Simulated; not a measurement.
input.yaml

```yaml
crystal:
  lattice:
    - [2.4796765337, 0.0, 0.0]
    - [-1.2398382669, 2.1474628714, 0.0]
    - [0.0, 0.0, 4.0604234627]
  atoms:
    - { symbol: Ni, position: [0.3333333333, 0.6666666667, 0.25], spin: 0.71 }
    - { symbol: Ni, position: [0.6666666667, 0.3333333333, 0.75], spin: 0.71 }
hamiltonian:
  xc: rpbe
  pseudopotentials:
    kind: paw
    paw:
      Ni: "pseudopotentials/Ni.paw"
basis:
  ecutwfc: 420
  fft_grid_basis: typed
kpoints:
  mp_grid: { grid: [16, 16, 9], shift: [0, 0, 0] }
magnetization:
  spin_polarized: true
scf:
  occupations: { method: fermi_dirac, width: 0.05 }
  lower_state_search: "off"
output:
  stress: true
```

and its output:

```
Engine: dft, aarch64-unknown-linux-gnu
Pseudopotentials: kind: paw
Pseudopotential: Ni, paw, valence charge 18, recommended cutoff 420 eV (normal) 
Functional definition: RPBE
  parameter kappa = 0.804
  parameter beta = 0.06672455060314922
  exchange = rpbe_x(kappa = kappa, mu = beta*pi^2/3)
  correlation = pbe_c(beta = beta)
Crystal: 2 atoms, lattice volume = 21.622 Å³
Basis set: ecut = 420 eV, 391 PW (Γ)
Bands: 23, of which v1, the nominal top of the filled ones, is band 18 counted from 1 (17 counted from 0)
Symmetry: 24 space group operations
Space group: P63/mmc (ITA 194), of the structure as read, at distance tolerance 2.8e-5 Å
Magnetic group: BNS 194.263 (UNI 1493), of the structure as read, at distance tolerance 2.8e-5 Å
k-points: 150 of 2304
Non-local potential: Ni, projectors of the file, l = 0: 3, l = 1: 2, l = 2: 3, l = 3: 1
PAW form: soft (Blöchl's): semilocal exchange-correlation on the pseudo side does not see the compensation charge
PAW frozen core: Ni, regenerated for the run's functional, and the local potential with it (the file was generated under x = pbe(κ = 0.804, μ = 0.2195149727645171), c = pbe(β = 0.06672455060314922))
PAW one-centre angular grid: Ni, 590 points (default); XC on 64 Gauss nodes
Initial density: superposition of atomic densities (chi_scale 0.1, normalization cell)
Starting moments: Σ|m| = 1.42 μB on 2 of 2 sites
Initial wavefunctions: pseudopotential atomic-orbital guess
Functional: x = rpbe, c = pbe(β = 0.06672455060314922)
iter 1 solved again at ethr=4.98e-4 eV; its pass at ethr=3.10e-3 eV (dr2=1.79e-1 eV) is discarded
SCF iter   1: F=—  HF=-11689.392023 eV  |F-HF|=—  |Δ(HF+E_count)|=         —  Δρ=2.63e-2 (↑2.63e-2 ↓1.75e-2)  dr2=1.79e-1  dr2_m=1.11e-2  M=1.212 μB ∫|m|=1.266 μB  β_m=0.30  ethr=4.98e-4  ⟨swp⟩=1.0  Hψ=35028  notcnv=0
SCF iter   2: F=—  HF=-11689.398454 eV  |F-HF|=—  |Δ(HF+E_count)|=   6.43e-3  Δρ=1.44e-2 (↑1.44e-2 ↓6.26e-3)  dr2=2.95e-2  dr2_m=1.02e-2  M=1.230 μB ∫|m|=1.305 μB  β_m=0.30  ethr=4.97e-4  ⟨swp⟩=2.6  Hψ=10779  notcnv=0
SCF iter   3: F=—  HF=-11689.405211 eV  |F-HF|=—  |Δ(HF+E_count)|=   6.76e-3  Δρ=1.05e-2 (↑1.05e-2 ↓4.02e-3)  dr2=1.21e-2  dr2_m=7.38e-3  M=1.229 μB ∫|m|=1.324 μB  β_m=0.30  ethr=8.21e-5  ⟨swp⟩=2.0  Hψ=8493  notcnv=0
SCF iter   4: F=—  HF=-11689.406814 eV  |F-HF|=—  |Δ(HF+E_count)|=   1.60e-3  Δρ=5.77e-3 (↑5.77e-3 ↓5.25e-3)  dr2=4.77e-4  dr2_m=5.87e-3  M=1.233 μB ∫|m|=1.343 μB  β_m=1.00  ethr=3.36e-5  ⟨swp⟩=2.5  Hψ=12454  notcnv=0
SCF iter   5: F=—  HF=-11689.409550 eV  |F-HF|=—  |Δ(HF+E_count)|=   2.74e-3  Δρ=2.70e-3 (↑2.17e-3 ↓2.70e-3)  dr2=2.31e-5  dr2_m=1.17e-3  M=1.230 μB ∫|m|=1.383 μB  β_m=1.00  ethr=1.32e-6  ⟨swp⟩=2.0  Hψ=13947  notcnv=0
SCF iter   6: F=—  HF=-11689.410612 eV  |F-HF|=—  |Δ(HF+E_count)|=   1.06e-3  Δρ=1.90e-3 (↑7.67e-4 ↓1.90e-3)  dr2=1.49e-4  dr2_m=3.48e-4  M=1.236 μB ∫|m|=1.402 μB  β_m=1.00  ethr=6.42e-8  ⟨swp⟩=2.0  Hψ=12717  notcnv=0
SCF iter   7: F=—  HF=-11689.411736 eV  |F-HF|=—  |Δ(HF+E_count)|=   1.12e-3  Δρ=1.21e-3 (↑5.52e-4 ↓1.21e-3)  dr2=5.32e-5  dr2_m=1.52e-4  M=1.243 μB ∫|m|=1.414 μB  β_m=1.00  ethr=6.42e-8  ⟨swp⟩=2.0  Hψ=12070  notcnv=0
SCF iter   8: F=—  HF=-11689.412618 eV  |F-HF|=—  |Δ(HF+E_count)|=   8.82e-4  Δρ=9.76e-4 (↑4.58e-4 ↓9.76e-4)  dr2=3.40e-5  dr2_m=1.00e-4  M=1.250 μB ∫|m|=1.423 μB  β_m=1.00  ethr=6.42e-8  ⟨swp⟩=2.0  Hψ=12272  notcnv=0
SCF iter   9: F=—  HF=-11689.413244 eV  |F-HF|=—  |Δ(HF+E_count)|=   6.26e-4  Δρ=7.03e-4 (↑7.03e-4 ↓4.39e-4)  dr2=9.96e-6  dr2_m=6.44e-5  M=1.255 μB ∫|m|=1.431 μB  β_m=1.00  ethr=6.42e-8  ⟨swp⟩=2.0  Hψ=12504  notcnv=0
SCF iter  10: F=—  HF=-11689.413659 eV  |F-HF|=—  |Δ(HF+E_count)|=   4.15e-4  Δρ=6.29e-4 (↑4.77e-4 ↓6.29e-4)  dr2=3.22e-6  dr2_m=6.05e-5  M=1.261 μB ∫|m|=1.438 μB  β_m=0.30  ethr=2.77e-8  ⟨swp⟩=2.0  Hψ=10069  notcnv=0
Mixer restart at iter 10: flushing history
spin-set hold released at iteration 10 (site moments contracting): the magnetisation degrees of freedom join the quasi-Newton model from the next iteration; the mixer history was flushed
SCF iter  11: F=—  HF=-11689.414054 eV  |F-HF|=—  |Δ(HF+E_count)|=   3.95e-4  Δρ=8.17e-4 (↑7.67e-4 ↓8.17e-4)  dr2=5.73e-7  dr2_m=1.24e-4  M=1.265 μB ∫|m|=1.443 μB  β_m=0.41  ethr=8.93e-9  ⟨swp⟩=2.0  Hψ=12146  notcnv=0
SCF iter  12: F=—  HF=-11689.414546 eV  |F-HF|=—  |Δ(HF+E_count)|=   4.91e-4  Δρ=1.30e-3 (↑6.51e-4 ↓1.30e-3)  dr2=5.44e-5  dr2_m=1.87e-4  M=1.279 μB ∫|m|=1.460 μB  β_m=0.82  ethr=1.59e-9  ⟨swp⟩=3.0  Hψ=15723  notcnv=0
SCF iter  13: F=—  HF=-11689.414787 eV  |F-HF|=—  |Δ(HF+E_count)|=   2.41e-4  Δρ=1.52e-3 (↑1.52e-3 ↓1.23e-3)  dr2=8.80e-4  dr2_m=4.26e-6  M=1.285 μB ∫|m|=1.469 μB  β_m=0.37  ethr=1.59e-9  ⟨swp⟩=3.1  Hψ=18288  notcnv=0  recentre
SCF iter  14: F=—  HF=-11689.414589 eV  |F-HF|=—  |Δ(HF+E_count)|=   1.98e-4  Δρ=2.81e-4 (↑2.81e-4 ↓1.92e-4)  dr2=9.42e-7  dr2_m=1.11e-5  M=1.287 μB ∫|m|=1.470 μB  β_m=0.73  ethr=1.59e-9  ⟨swp⟩=3.1  Hψ=17953  notcnv=0
iter 15 did not close the SCF: its close was put off for a magnetic moment that had not settled (scf_convergence_deferred on its scf_iter line)
SCF iter  15: F=-11689.414613 eV  HF=-11689.414613 eV  |F-HF|=3.87e-10  |Δ(HF+E_count)|=   2.37e-5  Δρ=1.27e-5 (↑1.27e-5 ↓7.64e-6)  dr2=1.70e-8  dr2_m=1.31e-8  M=1.294 μB ∫|m|=1.478 μB  β_m=0.87  ethr=2.78e-10  ⟨swp⟩=3.0  Hψ=31496  notcnv=0
SCF iter  16: F=-11689.414613 eV  HF=-11689.414613 eV  |F-HF|=3.49e-10  |Δ(HF+E_count)|=   1.29e-8  Δρ=4.33e-6 (↑1.67e-6 ↓4.33e-6)  dr2=1.16e-9  dr2_m=1.23e-9  M=1.294 μB ∫|m|=1.478 μB  ethr=4.73e-11  ⟨swp⟩=2.6  Hψ=21402  notcnv=0
SCF 1 converged in 16 iterations: F = -11689.414613 eV  dr2 = 1.16e-9
SCF converged after 16 iterations
Magnetization: 1.2935 μB (18.6468 up, 17.3532 down)
Absolute magnetization: 1.4801 μB (∫|ρ↑−ρ↓|, with the PAW one-centre terms)
Spin contamination: 0.0145 ħ² per cell (⟨S²⟩ above its minimum at these occupations)
Per-site moments (μB) at R_I (Å): [(0.6864605736934517, 1.0228665701626007), (0.686460573693452, 1.0228665701626007)]
Free energy (F): -11689.414613 eV
Harris-Foulkes:  -11689.414613 eV  (|F-HF|=3.49e-10)
Internal energy: -11689.377159 eV  (E = F + TS)
E sigma→0 (E₀):  -11689.395886 eV
Entropy (-TS):   -0.037454 eV (-18.727 meV/atom)
Fermi energy:    18.503021 eV
--- Per-component energies (eV) ---
  E_band       = -559.836677
  E_kinetic    = 563.989510
  E_local      = -6854.876993  (includes V_loc(G=0)·N_el)
  E_nonlocal   = 1270.959909
  E_hartree    = 2864.152656
  E_xc         = -169.711751
  E_vxc        = -218.609554  (∫ρ·V_xc dr)
  E_paw        = -3269.856684  (= ΣΔE_a)
  E_vpaw       = -1049.603154  (= ΣTr[D̂ρ^β])
  E_aug_tail   = 0.001155  (compensation charges beyond the density's cutoff)
  E_ewald      = -6093.946270
  E_core_change = -0.088691  (= ΣΔE_core)
  E_smearing   = -0.037454  (= −TS)
  E_closure    = -0.000000  (closes the sum)
  Σ components = -11689.414613   (vs F -11689.414613, Δ=0.00e0)
--- Stress (GPa, compression-positive) ---
        7.494629       0.000000       0.000000
        0.000000       7.494629       0.000000
        0.000000       0.000000       8.262181
  P = ⅓ Tr σ = 7.7505 GPa (77.505 kbar)
```

Cost: the RPBE equation of state behind this (2 atoms in its input) took 8.6 s on 2 threads (processor not recorded). The program was a development build.
